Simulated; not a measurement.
## Zr and Mo on the sites of rock salt: ordering energies of ZrMo2C3

The calculation used an electronic-structure code, DFT PBE, scalar-relativistic, plane waves, PAW. All cells share a 420 eV cutoff and Γ-centred k meshes spaced about 0.3 Å⁻¹ or finer (0.25 for metals, 2π included). No spin polarisation.

These are static total energies at zero pressure. Each row is a relaxed arrangement of Zr and Mo on shared sites of the rock salt type. The column n gives the unlike atoms among the 12 nearest shared sites, averaged over those sites; energies count from the lowest row.

```csv
row,space group,source,atoms,n (of 12),V (Å³/atom),gap on mesh (eV),ΔE (meV/atom)
1,P-3m1 (No. 164),invented,6,4.00,11.15,0,0.0
2,I4/mmm (No. 139),invented,6,5.33,11.18,0,?
3,C2/m (No. 12),invented,6,6.67,11.26,0,7.1
```

The cell of row 2:

```cif
data_structure
_symmetry_space_group_name_H-M 'I4/mmm'
_symmetry_Int_Tables_number 139
_cell_length_a 3.1716
_cell_length_b 3.1716
_cell_length_c 13.3324
_cell_angle_alpha 90.000
_cell_angle_beta 90.000
_cell_angle_gamma 90.000
_cell_volume 134.11
loop_
_atom_site_label
_atom_site_type_symbol
_atom_site_symmetry_multiplicity
_atom_site_Wyckoff_symbol
_atom_site_fract_x
_atom_site_fract_y
_atom_site_fract_z
_atom_site_occupancy
Zr1 Zr 2 a 0.00000 0.00000 0.00000 1
Mo1 Mo 4 e 0.00000 0.00000 0.33409 1
C1 C 4 e 0.00000 0.00000 0.17153 1
C2 C 2 b 0.50000 0.50000 0.00000 1
```

Task: Take rows 1 and 3 to fix a model with nearest pairs alone, and estimate the missing value.

Result: The slope is (7.1 − 0.0)/(6.67 − 4.00) = 2.66 meV/atom for each unlike neighbour. At n = 5.33 that gives 0.0 + (2.66) × (5.33 − 4.00) = 3.5 meV/atom. The computed value is 50.0 meV/atom, so the model is off by -46.5. Nearest pairs aren't enough here: farther pairs and the strain of relaxing around atoms of unlike size count too.

The lowest form computed is outside the table: R3m, 90 meV/atom below the lowest row. Only small cells were tried; in real samples the shared sites are often disordered. Some structure types and database cells were kept out of the candidates from the start, so a known form may be missing.

Wall time of the runs, where recorded: PBE cell relaxation (8 runs, 6 atoms), 7.2 s to 2.1 min each on one thread; PBE phonon run, 12 min on 3 threads. They ran on Intel Xeon Gold 6455B (Sapphire Rapids). Launch command of the longest: `dft run input.yaml --threads 3 --pin off --max-ram 7680MiB --backend cpu --events-out ev --progress --plain --runs-dir out`. The times give a sense of scale, and aren't a controlled comparison. The hosts were shared with other jobs. The program was a development build.
